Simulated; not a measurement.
**Guessed and relaxed cells of Be₂S₃**

Recipe of this trial structure of Be₂S₃: species swapped into a database cell of Te3Pt2 (C2/m, No. 12), with S on the Te sites and Be on the Pt sites. Its size is a rough estimate.

start.cif

```cif
data_structure
_symmetry_space_group_name_H-M 'P 1'
_symmetry_Int_Tables_number 1
_cell_length_a 3.4759
_cell_length_b 3.4759
_cell_length_c 15.1811
_cell_angle_alpha 96.352
_cell_angle_beta 96.352
_cell_angle_gamma 59.971
_cell_volume 157.50
loop_
_atom_site_label
_atom_site_type_symbol
_atom_site_fract_x
_atom_site_fract_y
_atom_site_fract_z
_atom_site_occupancy
Be1 Be 0.54232 0.54232 0.15012 1
Be2 Be 0.45768 0.45768 0.84988 1
Be3 Be 0.34704 0.34704 0.54206 1
Be4 Be 0.65296 0.65296 0.45794 1
S1 S 0.23452 0.23452 0.22926 1
S2 S 0.96384 0.96384 0.38881 1
S3 S 0.85120 0.85120 0.07291 1
S4 S 0.76548 0.76548 0.77074 1
S5 S 0.03616 0.03616 0.61119 1
S6 S 0.14880 0.14880 0.92709 1
```

All numbers below come from DFT PBE, scalar-relativistic, plane waves, PAW. Cutoff 420 eV, Gaussian smearing, Γ-centred meshes. Cell and atoms relax first on a coarse mesh, the cell is then made exact in the group found at 0.06 to 0.08 Å, and last on a converged mesh; the steps can't lower the symmetry of their start. No spin polarisation.

end.cif

```cif
data_structure
_symmetry_space_group_name_H-M 'P 1'
_symmetry_Int_Tables_number 1
_cell_length_a 3.5104
_cell_length_b 3.5104
_cell_length_c 17.9366
_cell_angle_alpha 95.986
_cell_angle_beta 95.986
_cell_angle_gamma 58.450
_cell_volume 187.01
loop_
_atom_site_label
_atom_site_type_symbol
_atom_site_fract_x
_atom_site_fract_y
_atom_site_fract_z
_atom_site_occupancy
Be1 Be 0.67031 0.67031 0.15057 1
Be2 Be 0.32969 0.32969 0.84943 1
Be3 Be 0.18207 0.18207 0.54475 1
Be4 Be 0.81793 0.81793 0.45525 1
S1 S 0.35205 0.35205 0.17791 1
S2 S 0.13682 0.13682 0.42149 1
S3 S 0.79235 0.79235 0.03966 1
S4 S 0.64795 0.64795 0.82209 1
S5 S 0.86318 0.86318 0.57851 1
S6 S 0.20765 0.20765 0.96034 1
```

The symmetry stays C2/m (No. 12). The volume per atom grows by 18.7 %, from 15.7 to 18.7 Å³. The shortest distance goes from 2.26 Å (Be–S) to 2.07 Å (Be–S). The end is written in a standard setting, so origin, axes and order of atoms can differ from the start's.

- Volume per atom: 18.7 Å³
- Density: 2.0 g/cm³
- Formation energy: −0.634 eV/atom
- Gap on the 12×12×2 mesh of the 10-atom cell: 0.53 eV

Energies over the elements count from the elements' standard structures at the same level, with no fitted energy shifts.

The last run used Gaussian smearing of 0.02 eV. Weakly bound directions are ill-defined at this level, which has no dispersion term. Kohn–Sham gaps at this level usually fall short of measured ones. The reference form of S is held partly by dispersion forces, which this level lacks. A later test with randomly moved atoms came back to the same energy, though modes that don't fit the test's cell weren't probed. Another cell of the same search, in C2, lies 15 meV/atom lower, so this cell isn't the stable form at this level.

Time and hardware: 3 of the runs behind this (PBE cell relaxation; inputs of 5 to 10 atoms) took 34 s to 6.7 min of wall time each, on one thread of Intel Xeon Platinum 8488C (Sapphire Rapids). Launch command: `dft run input.yaml --threads 1 --pin off --max-ram 2560MiB --backend cpu --events-out ev --progress --plain --runs-dir out`. The hosts were shared, and the program was a development build.
